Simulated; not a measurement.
Level of theory: DFT PBE, scalar-relativistic, plane waves, PAW. Cutoff 420 eV, Γ-centred meshes of about 0.25 Å⁻¹ or finer for metals and 0.3 Å⁻¹ for insulators (2π included), Gaussian smearing. No spin polarisation.

A search over trial structures of La2Te3 gave this relaxed cell.

```cif
data_structure
_symmetry_space_group_name_H-M 'P-4m2'
_symmetry_Int_Tables_number 115
_cell_length_a 4.4703
_cell_length_b 4.4703
_cell_length_c 9.0559
_cell_angle_alpha 90.000
_cell_angle_beta 90.000
_cell_angle_gamma 90.000
_cell_volume 180.97
loop_
_atom_site_label
_atom_site_type_symbol
_atom_site_symmetry_multiplicity
_atom_site_Wyckoff_symbol
_atom_site_fract_x
_atom_site_fract_y
_atom_site_fract_z
_atom_site_occupancy
La1 La 2 g 0.50000 0.00000 0.26306 1
Te1 Te 2 g 0.00000 0.50000 0.36519 1
Te2 Te 1 b 0.50000 0.50000 0.00000 1
```

Question: Is this structure dynamically stable?

Answer: As far as tested, yes. The phonons on a 2×2×1 q mesh of the computed 5-atom cell show no imaginary mode. After random moves of the atoms it relaxes back. The optical modes at Γ run from 43 to 132 cm⁻¹ without the long-range field that lifts LO modes in polar insulators, and the highest mode on the mesh lies at 146 cm⁻¹. Around La lie 7 Te at 3.27–3.37 Å; Te on a site of symmetry 2mm is surrounded by 5 La at 3.29–3.37 Å; around Te on a site of symmetry -4m2 lie 4 La at 3.27 Å.

These runs have no spin–orbit coupling, which can matter for Te.

Wall times, where recorded: PBE cell relaxation (5 atoms), 79 s on one thread; PBE phonon run, 5.6 min on 3 threads. They ran on Intel Xeon 6975P-C (Granite Rapids). Launch command of the longer: `dft run input.yaml --threads 3 --pin off --max-ram 7680MiB --backend cpu --events-out ev --progress --plain --runs-dir out`. The times give a sense of scale, and aren't a controlled comparison. The hosts were shared, and the program was a development build.
